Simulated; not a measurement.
Cs₂NaYBr₆, settings compared

The command:

```bash
dft run input.yaml --threads 1 --pin off --max-ram 2560MiB --backend cpu --events-out ev --progress --plain --runs-dir out
```

The input file (plane waves):

```yaml
crystal:
  lattice:
    - [0.0, 5.567804, 5.567804]
    - [5.567804, 0.0, 5.567804]
    - [5.567804, 5.567804, 0.0]
  atoms:
    - { symbol: Cs, position: [0.25, 0.25, 0.25] }
    - { symbol: Cs, position: [0.75, 0.75, 0.75] }
    - { symbol: "Y", position: [0.0, 0.0, 0.0] }
    - { symbol: Br, position: [0.7561, 0.2439, 0.2439] }
    - { symbol: Br, position: [0.2439, 0.7561, 0.2439] }
    - { symbol: Br, position: [0.2439, 0.7561, 0.7561] }
    - { symbol: Br, position: [0.7561, 0.2439, 0.7561] }
    - { symbol: Br, position: [0.2439, 0.2439, 0.7561] }
    - { symbol: Br, position: [0.7561, 0.7561, 0.2439] }
    - { symbol: Na, position: [0.5, 0.5, 0.5] }
  symmetry: { tolerance: 0.0003 }
kpoints:
  mp_grid: { grid: [3, 3, 3], shift: [0, 0, 0] }
magnetization:
  spin_polarized: false
scf:
  occupations: { method: fermi_dirac }
hamiltonian:
  pseudopotentials: { kind: paw }
  xc: pbe
basis:
  ecutwfc: 420
output:
  forces: true
  stress: true
  eigenvalues: true
  write_density: true
  write_potential: true
  elf: true
  volumetric_format: npy
```

Origin of the cell: a known structure type with other elements, at an estimated volume, so it need not be a known compound.

The smearing width isn't typed, so it takes its default of 0.1 eV.

Output of this run (shortened):

```
Pseudopotentials: kind: paw
Pseudopotential: Cs, paw, valence charge 9, recommended cutoff 420 eV (normal), Cs.paw
Pseudopotential: Y, paw, valence charge 11, recommended cutoff 420 eV (normal), Y.paw
Pseudopotential: Br, paw, valence charge 7, recommended cutoff 420 eV (normal), Br.paw
Pseudopotential: Na, paw, valence charge 9, recommended cutoff 420 eV (normal), Na.paw
Functional definition: PBE
  exchange = pbe_x(kappa = kappa, mu = beta*pi^2/3)
  correlation = pbe_c(beta = beta)
Crystal: 10 atoms, lattice volume = 345.209 Å³
Basis set: ecut = 420 eV, 6735 PW (Γ), exchange–correlation on 108×108×108 points (8 copies of the dense FFT grid, shifted against one another)
Bands: 50, of which v1, the nominal top of the filled ones, is band 40 counted from 1 (39 counted from 0)
Symmetry: 48 space group operations
[… 10 lines left out …]
Initial density: superposition of atomic densities (neutral atoms: chi_scale 0, normalization atom), corrected by the library's trained network
Functional: x = pbe(κ = 0.804, μ = 0.219515), c = pbe(β = 0.066725)
SCF iter   1: F=—  HF=-33394.086842 eV  Δρ=2.79e-4  dr2=1.58e-4
SCF iter   2: F=—  HF=-33394.090636 eV  Δρ=2.24e-4  dr2=3.58e-4  defer=1
SCF iter   3: F=—  HF=-33394.090669 eV  Δρ=1.32e-4  dr2=8.63e-5  defer=1
SCF iter   4: F=—  HF=-33394.090689 eV  Δρ=3.91e-5  dr2=9.22e-6  defer=1
SCF iter   5: F=—  HF=-33394.090689 eV  Δρ=1.93e-5  dr2=2.79e-6  defer=1
SCF iter   6: F=—  HF=-33394.090688 eV  Δρ=9.93e-6  dr2=6.98e-7  defer=1
SCF iter   7: F=—  HF=-33394.090688 eV  Δρ=3.91e-6  dr2=1.15e-7  defer=1
SCF iter   8: F=-33394.090688 eV  HF=-33394.090688 eV  Δρ=6.32e-7  dr2=2.76e-9
SCF 1 converged in 8 iterations: F = -33394.090688 eV  dr2 = 2.76e-9
SCF converged after 8 iterations
Free energy (F): -33394.090688 eV
Harris-Foulkes:  -33394.090688 eV  (|F-HF|=2.27e-9)
Internal energy: -33394.090688 eV  (E = F + TS)
E sigma→0 (E₀):  -33394.090688 eV
Fermi energy:    4.885290 eV
--- Per-component energies (eV) ---
  E_band       = -574.838056
  E_kinetic    = 1519.327035
  E_local      = -4228.352393  (includes V_loc(G=0)·N_el)
  E_nonlocal   = 647.706703
  E_hartree    = 1410.988276
  E_xc         = -2154.546490
  E_vxc        = -1131.780514  (∫ρ·V_xc dr)
  E_paw        = -26701.450368  (= ΣΔE_a)
  E_vpaw       = -203.714793  (= ΣTr[D̂ρ^β])
  E_aug_tail   = 0.000027  (compensation charges beyond the density's cutoff)
  E_ewald      = -3887.763477
  E_smearing   = -0.000000  (= −TS)
  Σ components = -33394.090688   (vs F -33394.090688, Δ=0.00e0)
--- Forces (eV/Å), atoms counted from 1 ---
  atom   1  Cs     0.000000     0.000000     0.000000
  atom   2  Cs     0.000000    -0.000000     0.000000
  atom   3  Y     -0.000000     0.000000     0.000000
  atom   4  Br     0.406401     0.000000    -0.000000
  atom   5  Br     0.000000     0.406401    -0.000000
  atom   6  Br    -0.406401     0.000000     0.000000
  atom   7  Br     0.000000    -0.406401    -0.000000
  atom   8  Br    -0.000000     0.000000     0.406401
  atom   9  Br    -0.000000    -0.000000    -0.406401
  atom  10  Na     0.000000    -0.000000     0.000000
  max |Σ_I F_I| component: 1.75e-16 eV/Å
--- Stress (GPa, compression-positive) ---
        2.397186       0.000000       0.000000
        0.000000       2.397186      -0.000000
       -0.000000      -0.000000       2.397186
  P = ⅓ Tr σ = 2.3972 GPa (23.972 kbar)
```

The same input was run again with these changes:

1. `kpoints.mp_grid.shift` [0, 0, 0] → [0.5, 0.5, 0.5]; `kpoints.mp_grid.grid` [3, 3, 3] → [1, 1, 1]
2. `hamiltonian.dispersion` default → d3bj
3. `scf.mixing.algorithm` default → anderson; `scf.mixing.beta` default → 0.2; `scf.mixing.ndim` default → 16; `basis.xc_grid` default → 2; `crystal.symmetry` { tolerance: 0.0003 } → { detect: false }
4. `scf.occupations` { method: fermi_dirac } → { method: fixed }; `scf.max_iter` default → 75

| run | end | SCF iterations | P (GPa) | max force component (eV/Å) | gap on mesh (eV) | moment (μB) | ΔE(σ→0) (meV/atom) |
| --- | --- | --- | --- | --- | --- | --- | --- |
| base | converged | 8 | 2.40 | 0.406 | 4.32 | – | 0 |
| 1 | converged | 7 | 2.44 | 0.395 | 4.74 | – | -0.30 |
| 2 | converged | 8 | 1.34 | 0.409 | 4.32 | – | – |
| 3 | converged | 7 | 2.40 | 0.406 | 4.32 | – | 0.00 |
| 4 | converged | 7 | 2.40 | 0.406 | 4.32 | – | 0.00 |

Energies are compared only where functional, datasets, charge and starting cell are the same.

The base run ran for 3.2 s of wall time on 1 CPU thread(s) of a shared host, from the program's own first density.
